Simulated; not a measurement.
**Relaxing ruthenium (bcc)**

The calculation used DFT, RPBE, plane waves (420 eV) with PAW, scalar-relativistic. (PAW data from PBE, frozen cores regenerated.)

k-point mesh 15×15×15, Fermi-Dirac smearing 0.1 eV, no spin polarisation. Cell and atoms relax.

Starting structure:

```yaml
crystal:
  lattice:
    - [-1.5020265709, 1.5020265709, 1.5020265709]
    - [1.5020265709, -1.5020265709, 1.5020265709]
    - [1.5020265709, 1.5020265709, -1.5020265709]
  atoms:
    - { symbol: Ru, position: [0.0, 0.0, 0.0] }
hamiltonian:
  xc: rpbe
  pseudopotentials:
    kind: paw
    paw:
      Ru: "pseudopotentials/Ru.paw"
basis:
  ecutwfc: 420
  fft_grid_basis: typed
kpoints:
  mp_grid: { grid: [15, 15, 15], shift: [0, 0, 0] }
magnetization:
  spin_polarized: false
scf:
  occupations: { method: fermi_dirac, width: 0.1 }
relax:
  max_steps: 60
  f_tol: 0.01
  cell: {}
```

Problem. What cell does the relaxation end in?

Solution. Im-3m with a = 3.071 Å; 14.48 Å³ per atom against 13.55 at the start (6.8 %).

Problem. How much energy does the relaxation gain?

Solution. 54.5 meV per atom.

Timing: the RPBE relaxation behind this took 4.9 s on 2 threads (processor not recorded). The program was a development build.
